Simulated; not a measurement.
**LaSi (FeB type): zero-pressure volume and bulk modulus with revPBE**

One table from this session's results is given with a row withheld; the runs are named, their logs left out.

Computed with an electronic-structure code (DFT revPBE, scalar-relativistic, plane waves, PAW, unless a step's input says otherwise).

2 further runs of the same task are left out: 1 that didn't finish, 1 set aside as unsound or not needed.

### The system as given

The structure is orthorhombic, space group Pnma (No. 62). Conventional cell: a = 8.381 Å, b = 3.989 Å, c = 6.021 Å, α = 90.00°, β = 90.00°, γ = 90.00°. La (site symmetry m) is surrounded by 7 Si at 3.13 to 3.27 Å. Si (site symmetry m) is surrounded by 2 Si at 2.50 Å and 7 La at 3.13 to 3.27 Å.

As a file:

```
La Si
1.0
     8.38068    0.00000    0.00000
     0.00000    3.98915    0.00000
     0.00000    0.00000    6.02079
La Si
4 4
Cartesian
  6.8799 0.9973 0.6776
  2.6895 0.9973 2.3328
  1.5008 2.9919 5.3432
  5.6912 2.9919 3.6880
  -0.2797 0.9973 3.7078
  3.9107 0.9973 5.3233
  8.6603 2.9919 2.3129
  4.4700 2.9919 0.6975
```

At PBE, an earlier run found 1.40 GPa for this cell of 25.161 Å³/atom (4×6×4 mesh), no gap.

The first run:

File input.yaml:

```yaml
crystal:
  lattice:
    - [8.3806775301, 0.0, 0.0]
    - [0.0, 3.9891492741, 0.0]
    - [0.0, 0.0, 6.0207873474]
  atoms:
    - { symbol: La, position: [0.8209187258, 0.25, 0.1125470835] }
    - { symbol: La, position: [0.3209187258, 0.25, 0.3874529165] }
    - { symbol: La, position: [0.1790812742, 0.75, 0.8874529165] }
    - { symbol: La, position: [0.6790812742, 0.75, 0.6125470835] }
    - { symbol: Si, position: [-0.0333710937, 0.25, 0.6158408573] }
    - { symbol: Si, position: [0.4666289063, 0.25, 0.8841591427] }
    - { symbol: Si, position: [1.0333710937, 0.75, 0.3841591427] }
    - { symbol: Si, position: [0.5333710937, 0.75, 0.1158408573] }
basis:
  ecutwfc: 420
  ecutrho_ratio: 4
kpoints:
  mp_grid: { grid: [4, 6, 4] }
hamiltonian:
  xc: revpbe
scf:
  occupations: { method: gaussian, width: 0.05 }
output:
  forces: true
  stress: true
  eigenvalues: true
relax:
  f_tol: 0.02
  max_steps: 40
  cell: { stress_tol: 0.2, fix: [volume] }
```

Launch:

```bash
$ dft run input.yaml --threads 8 --pin off --max-ram 12288MiB --backend cpu --events-out ev --progress --plain --runs-dir out
```

Steps of the session up to this table: At the given cell; Stepping to 25.589 Å³/atom; Stepping to 26.095 Å³/atom; Volume × 0.98 of the new zero; Volume × 1.02 of the new zero; Volume × 0.96 of the new zero; Volume × 1.04 of the new zero.

One table of the session follows, with a row left open; its other results are not shown here.

It belongs to the step «Energy and pressure against volume». 

```
volume (Å³/atom)  energy (meV/atom)  pressure (GPa)
          25.052               9.08            2.89
          25.573               2.16            1.37
          26.095               0.00           -0.02
          26.617                  ?               ?
          27.139               8.11           -2.39
```

Estimate the missing values for volume (Å³/atom) = 26.617.

Worked estimate for «energy (meV/atom)». A straight line through the neighbours (26.095, 0.00) and (27.139, 8.11) gives 0.00 + (8.11 − 0.00) × (26.617 − 26.095) / (27.139 − 26.095) = 4.06; a parabola fitted to 3 rows on both sides gives 1.98.

As computed: energy (meV/atom): 2.13; pressure (GPa): -1.26. In «energy (meV/atom)» the line misses by +1.93 and the parabola by -0.15.

Wall times with 8 atoms in the input, where recorded: revPBE fixed-volume relaxation (7 runs), 5.9 to 13 s each; PBE fixed-volume relaxation, 41 s. They ran on 8 threads of Arm Neoverse V2. The times give a sense of scale, and aren't a controlled comparison. The hosts were shared, and the program was a development build.
